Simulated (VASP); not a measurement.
## VASP 6.6.1 run: GeSe

INCAR

```
LCHARG = .FALSE.
IBRION = -1
ISMEAR = -1
ENCUT = 520
LWAVE = .FALSE.
PREC = Accurate
EDIFF = 1E-7
NBANDS = 17
ISIF = 2
LREAL = .FALSE.
SIGMA = 0.02
GGA = PE
NELM = 120
LASPH = .TRUE.
NSW = 0
```

KPOINTS

```
KPOINTS created by Atomic Simulation Environment
0
Gamma
12 12 12
0 0 0
```

POSCAR

```
Ge Se
 1.0000000000000000
     0.0000000000000000    2.7827816597999999    2.7827816597999999
     2.7827816597999999    0.0000000000000000    2.7827816597999999
     2.7827816597999999    2.7827816597999999    0.0000000000000000
 Ge  Se
   1   1
Cartesian
  0.0000000000000000  0.0000000000000000  0.0000000000000000
  2.7827816597999999  2.7827816597999999  2.7827816597999999
```

The recommended PBE PAW datasets give the neutral cell 20 valence electrons.

Command

```
mpirun -np 1 vasp_std
```

OSZICAR

```
N       E                     dE             d eps       ncg     rms          rms(c)
DAV:   1     0.117439885290E+03    0.11744E+03   -0.10071E+04  2702   0.246E+03
DAV:   2     0.581973553940E+01   -0.11162E+03   -0.10724E+03  2688   0.454E+02
DAV:   3    -0.814970986618E+01   -0.13969E+02   -0.13834E+02  2808   0.101E+02
DAV:   4    -0.849678258180E+01   -0.34707E+00   -0.34681E+00  2965   0.157E+01
DAV:   5    -0.850096879174E+01   -0.41862E-02   -0.41858E-02  3123   0.208E+00    0.324E+00
DAV:   6    -0.842023904307E+01    0.80730E-01   -0.20392E-01  3591   0.295E+00    0.197E+00
DAV:   7    -0.842175399138E+01   -0.15149E-02   -0.41385E-02  2777   0.100E+00    0.883E-01
DAV:   8    -0.842355449508E+01   -0.18005E-02   -0.52219E-03  3228   0.832E-01    0.989E-02
DAV:   9    -0.842348318697E+01    0.71308E-04   -0.70305E-04  3441   0.353E-01    0.353E-02
DAV:  10    -0.842351218333E+01   -0.28996E-04   -0.87335E-05  2893   0.622E-02    0.104E-02
DAV:  11    -0.842351372425E+01   -0.15409E-05   -0.19823E-05  3493   0.623E-02    0.259E-03
DAV:  12    -0.842351369643E+01    0.27822E-07   -0.11359E-06  3131   0.967E-03    0.183E-03
DAV:  13    -0.842351348130E+01    0.21513E-06   -0.12019E-07  2462   0.481E-03    0.532E-04
DAV:  14    -0.842351342747E+01    0.53833E-07   -0.30548E-08  1437   0.980E-04
   1 F= -.84235134E+01 E0= -.84235115E+01  d E =-.377750E-05
```

From OUTCAR

```
k-points           NKPTS =     72   k-points in BZ     NKDIM =     72   number of bands    NBANDS=     17

   NELECT =      20.0000    total number of electrons

   dimension x,y,z NGX =    30 NGY =   30 NGZ =   30
   dimension x,y,z NGXF=    60 NGYF=   60 NGZF=   60

  energy-cutoff  :      520.00
  volume of cell :       43.10
      direct lattice vectors                 reciprocal lattice vectors
     0.000000000  2.782781660  2.782781660    -0.179676332  0.179676332  0.179676332
     2.782781660  0.000000000  2.782781660     0.179676332 -0.179676332  0.179676332
     2.782781660  2.782781660  0.000000000     0.179676332  0.179676332 -0.179676332

 k-points in reciprocal lattice and weights: KPOINTS created by Atomic Simulation Env
   0.00000000  0.00000000  0.00000000       0.001
   0.08333333  0.00000000  0.00000000       0.005
   0.16666667  0.00000000  0.00000000       0.005
   0.25000000  0.00000000  0.00000000       0.005
   0.33333333  0.00000000  0.00000000       0.005
   0.41666667  0.00000000  0.00000000       0.005
   0.50000000  0.00000000  0.00000000       0.002
   0.08333333  0.08333333  0.00000000       0.003
   ...

 E-fermi :   5.6982

 k-point     1 :       0.0000    0.0000    0.0000
  band No.  band energies     occupation
      1     -19.5885      2.00000
      2     -19.5885      2.00000
      3     -19.5850      2.00000
      4     -19.5850      2.00000
      5     -19.5850      2.00000
      6      -9.5881      2.00000
      7       0.2003      2.00000
      8       3.1590      2.00000
      9       3.1590      2.00000
     10       3.1590      2.00000
     11       9.7314      0.00000
     12       9.7314      0.00000
     13       9.7314      0.00000
     14      11.4935      0.00000
     15      11.4935      0.00000
     16      11.4935      0.00000
     17      13.9415      0.00000

 k-point     2 :       0.0833    0.0000    0.0000
  band No.  band energies     occupation
      1     -19.5887      2.00000
      2     -19.5887      2.00000
      3     -19.5849      2.00000
      4     -19.5847      2.00000
      5     -19.5847      2.00000
      6      -9.5162      2.00000
      7      -0.2082      2.00000
      8       3.1618      2.00000
      9       3.1618      2.00000
     10       3.4433      2.00000
     11       9.3003      0.00000
     12       9.3003      0.00000
     13       9.3385      0.00000
     14      11.4927      0.00000
     15      11.6896      0.00000
     16      11.6896      0.00000
     17      14.5393      0.00000

 k-point     3 :       0.1667    0.0000    0.0000
  band No.  band energies     occupation
      1     -19.5892      2.00000
      2     -19.5892      2.00000
      3     -19.5847      2.00000
      4     -19.5838      2.00000
      5     -19.5838      2.00000
      6      -9.3056      2.00000
      7      -1.1089      2.00000
      8       3.1770      2.00000
      9       3.1770      2.00000
     10       3.9844      2.00000
     11       8.4341      0.00000
     12       8.4341      0.00000
     13       8.5219      0.00000
     14      11.6149      0.00000
     15      12.2369      0.00000
     16      12.2369      0.00000
     17      15.9368      0.00000

 ...

  Total        0.9159803      0.9159803      0.9159803      0.0000000      0.0000000     -0.0000000
  in kB       34.0509586     34.0509586     34.0509586      0.0000000      0.0000000     -0.0000000
  external PRESSURE =      34.0509586 kB  Pullay stress =       0.0000000 kB

 POSITION                                       TOTAL-FORCE (eV/Angst)
 -----------------------------------------------------------------------------------
      0.00000      0.00000      0.00000         0.000000     -0.000000     -0.000000
      2.78278      2.78278      2.78278         0.000000      0.000000      0.000000
 -----------------------------------------------------------------------------------
    total drift:                               -0.000000      0.000000      0.000000

  FREE ENERGIE OF THE ION-ELECTRON SYSTEM (eV)
  ---------------------------------------------------
  free  energy   TOTEN  =        -8.4235134275 eV

  energy  without entropy=       -8.4235096500  energy(sigma->0) =       -8.42351154
```

It converged. Results: gap between bands v and c on the k mesh 0.23 eV; least direct gap on the k mesh 0.23 eV; pressure 3.4 GPa. Band v is the last that the valence electrons fill when counted band by band, and c is the next.

On sound settings PBE gives a gap of 0.23 eV on its mesh and a pressure of 3.4 GPa for the intended cell.

The run took about 40 s on one core of a shared host (Intel Xeon Platinum 8488C) and held 0.2 GiB at most.
